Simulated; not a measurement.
**Bi₂Au: settings compared**

The command:

```bash
dft run input.yaml --threads 1 --pin off --max-ram 2560MiB --backend cpu --events-out ev --progress --plain --runs-dir out
```

input.yaml:

```yaml
crystal:
  lattice:
    - [-0.01263182, -0.03963441, 5.73014148]
    - [3.75654415, -3.75821338, 2.88255739]
    - [3.73154444, 3.72058186, -2.8989171]
  atoms:
    - { symbol: Au, position: [0.235163, 0.042427, 0.002741] }
    - { symbol: Au, position: [0.805415, 0.99056, 0.04421] }
    - { symbol: Bi, position: [0.634258, 0.508944, 0.819301] }
    - { symbol: Bi, position: [0.183136, 0.165686, 0.498917] }
    - { symbol: Bi, position: [0.341836, 0.510174, 0.211689] }
    - { symbol: Bi, position: [0.812159, 0.821939, 0.503011] }
kpoints:
  mp_grid: { grid: [4, 4, 4], shift: [0.5, 0.0, 0.5] }
magnetization:
  spin_polarized: false
scf:
  occupations: { method: cold, width: 0.2186 }
hamiltonian:
  pseudopotentials: { kind: paw }
  xc: r2scan
basis:
  ecutwfc: 500
output:
  forces: true
  stress: true
  eigenvalues: true
```

Origin of the cell: a known structure type with other elements, at an estimated volume, so it need not be a known compound.

Output of this run (shortened):

```
SCF iter   1: F=—  HF=-75970.380292 eV  Δρ=7.81e-3  dr2=1.33e-1  dr2_τ=1.78e-2
SCF iter   2: F=—  HF=-75970.382636 eV  S|Δr|=    0.00e0  Δρ=3.00e-3  dr2=1.94e-2  dr2_τ=3.10e-3
SCF iter   3: F=—  HF=-75970.385218 eV  S|Δr|=    0.00e0  Δρ=1.37e-3  dr2=3.75e-3  dr2_τ=9.91e-5
SCF iter   4: F=—  HF=-75970.386759 eV  S|Δr|=    0.00e0  Δρ=4.17e-4  dr2=3.91e-4  dr2_τ=5.15e-6
SCF iter   5: F=—  HF=-75970.386948 eV  S|Δr|=    0.00e0  Δρ=1.43e-4  dr2=4.30e-5  dr2_τ=2.55e-6
SCF iter   6: F=—  HF=-75970.386910 eV  S|Δr|=    0.00e0  Δρ=3.31e-5  dr2=2.32e-6  dr2_τ=1.81e-7
SCF iter   7: F=—  HF=-75970.386911 eV  S|Δr|=    0.00e0  Δρ=1.77e-5  dr2=7.13e-7  dr2_τ=5.13e-8
SCF iter   8: F=-75970.386912 eV  HF=-75970.386912 eV  S|Δr|=    0.00e0  Δρ=5.86e-6  dr2=8.76e-8  dr2_τ=7.50e-9
SCF 1 converged in 8 iterations: F = -75970.386912 eV  dr2 = 8.76e-8
SCF converged after 8 iterations
Stability not checked: this state was not tested for a lower state beside it, because cold or Methfessel-Paxton smearing, or corrected tetrahedra, fill the levels in a way that the test cannot read (fill_not_monotonic; […]
Free energy (F): -75970.386912 eV
Harris-Foulkes:  -75970.386912 eV  (|F-HF|=2.90e-8)
Internal energy: -75970.381362 eV  (E = F + TS)
E sigma→0 (E₀):  -75970.385062 eV
Entropy (-TS):   -0.005550 eV (-0.925 meV/atom)
Fermi energy:    13.674230 eV
--- Per-component energies (eV) ---
  E_band       = -989.660041
  E_kinetic    = 2415.210500
  E_local      = -10593.150340  (includes V_loc(G=0)·N_el)
  E_nonlocal   = 2395.538846
  E_hartree    = 3940.352105
  E_xc         = -1000.538478
  E_vxc        = -1241.869372  (∫ρ·V_xc dr)
  E_paw        = -62215.562164  (= ΣΔE_a)
  E_vpaw       = -1932.147465  (= ΣTr[D̂ρ^β])
  E_aug_tail   = 0.000396  (compensation charges beyond the density's cutoff)
  E_vtau       = 86.050668  (kinetic-family band-sum trace: ∫τ·v_τ [+ j·A + Jᵃ·Aᵃ] dr)
  E_ewald      = -10915.381768
  E_core_change = 3.149541  (= ΣΔE_core)
  E_smearing   = -0.005550  (= −TS)
  Σ components = -75970.386912   (vs F -75970.386912, Δ=0.00e0)
[… 2 lines left out …]
  atom   2  Au    -0.229492    -0.075561    -0.776535
  atom   3  Bi     0.232512     0.045093    -0.046036
  atom   4  Bi     0.717485    -0.007115    -0.124086
  atom   5  Bi    -0.285914     0.028628     0.262425
  atom   6  Bi    -0.156219     0.277307     0.082966
  max |Σ_I F_I| component: 3.51e-5 eV/Å
--- Stress (GPa, compression-positive) ---
        0.522466       0.525028       0.623273
        0.525028       0.900934       0.502140
        0.623273       0.502140       1.196789
  P = ⅓ Tr σ = 0.8734 GPa (8.734 kbar)
```

The same input was run again with these changes:

1. `hamiltonian.pseudopotentials` { kind: paw } → { kind: nc, accuracy: standard }
2. `kpoints.mp_grid.grid` [4, 4, 4] → [2, 2, 2]; `scf.lower_state_search` default → standard
3. `magnetization` { spin_polarized: false } → { spin_polarized: true } (starts: random); typed moments: Au1 -4, Au2 -0.5, Bi3 -0.5, Bi4 4, Bi5 -0.5, Bi6 0.5
4. `crystal.symmetry` default → { detect: false }

```
 run        end  SCF iterations  P (GPa)  max force component (eV/Å)  gap on mesh (eV)  moment (μB)  ΔE(σ→0) (meV/atom)
base  converged               8     0.87                       0.777                 –            –                   0
   1  converged              10    -0.15                       0.773                 –            –                   –
   2  converged               9     0.84                       0.766                 –            –               29.21
   3  converged              19     0.87                       0.777                 –         0.00                0.00
   4  converged               8     0.87                       0.777                 –            –                0.00
```

Energies are compared only where functional, datasets, charge and starting cell are the same.

Not properties of the system: run 2 (too coarse or loose: `kpoints.mp_grid.grid` = [2, 2, 2]).

Caveats of the base run: no spin-orbit coupling, though heavy elements are present; the k mesh is coarse if the cell is a metal; wide smearing.

Run 1: the cutoff lies below the datasets' advice; the norm-conserving files were made for PBE, not for this functional.
Run 3: a starting moment was lost.

The base run ran for 26 s of wall time on 1 CPU thread(s) of a shared host, from the program's own first density.
